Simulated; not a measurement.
Computed with DFT PBE, scalar-relativistic, plane waves, PAW. Settings: cutoff 420 eV, Γ-centred meshes spaced at most about 0.3 Å⁻¹ (2π included), Gaussian smearing. No spin polarisation in the final relaxations.

Temperature and zero-point effects are left out. All come from trial cells, and lower structures may exist.

Task: Order these relaxed structures of Mg2CdTe3 by energy, lowest first, with the energy over the lowest of them.
A.

```
Mg Cd Te
1.0
     4.28066    0.00000    0.00000
    -2.14033    3.70716    0.00000
     0.00000    0.00000   20.81584
Mg Cd Te
4 2 6
Direct
  0.00000 0.00000 0.16750
  0.00000 0.00000 0.83250
  0.00000 0.00000 0.33250
  0.00000 0.00000 0.66750
  0.00000 0.00000 0.50000
  0.00000 0.00000 0.00000
  0.33333 0.66667 0.08650
  0.33333 0.66667 0.41350
  0.33333 0.66667 0.75000
  0.66667 0.33333 0.25000
  0.66667 0.33333 0.58650
  0.66667 0.33333 0.91350
```

B.

```
Mg Cd Te
1.0
     4.63322    0.00000    0.00000
    -2.31661    4.01249    0.00000
     0.00000    0.00000   11.31629
Mg Cd Te
2 1 3
Direct
  0.00000 0.00000 0.99940
  0.33333 0.66667 0.66925
  0.66667 0.33333 0.33209
  0.66667 0.33333 0.07917
  0.33333 0.66667 0.42020
  0.00000 0.00000 0.74989
```

Result: B (0 meV/atom), A (106 meV/atom). Forms: B Mg and Cd ordered on zinc blende sites, P3m1; A Mg and Cd ordered on nickel arsenide sites, P6_3/mmc. Counting Te atoms around Cd and Mg (those within 1.25 times the shortest such distance or 1.15 times the sum of covalent radii): B has Mg 4, Cd 4; A has Mg 6, Cd 6.

These runs have no spin–orbit coupling, which can matter for Te. With atoms moved at random, P3m1 came back. Other cells relaxed within their symmetry can be saddle points. Some types were kept out of the candidates beforehand, so the set may lack a known form.

Of two of the runs behind this (PBE cell relaxation; inputs of 6 to 12 atoms), the shorter took 1.7 min of wall time and the longer 8.8 min, on one thread of Arm Neoverse V2. Launch command: `dft run input.yaml --threads 1 --pin off --max-ram 2560MiB --backend cpu --events-out ev --progress --plain --runs-dir out`. The hosts were shared, and the program was a development build.
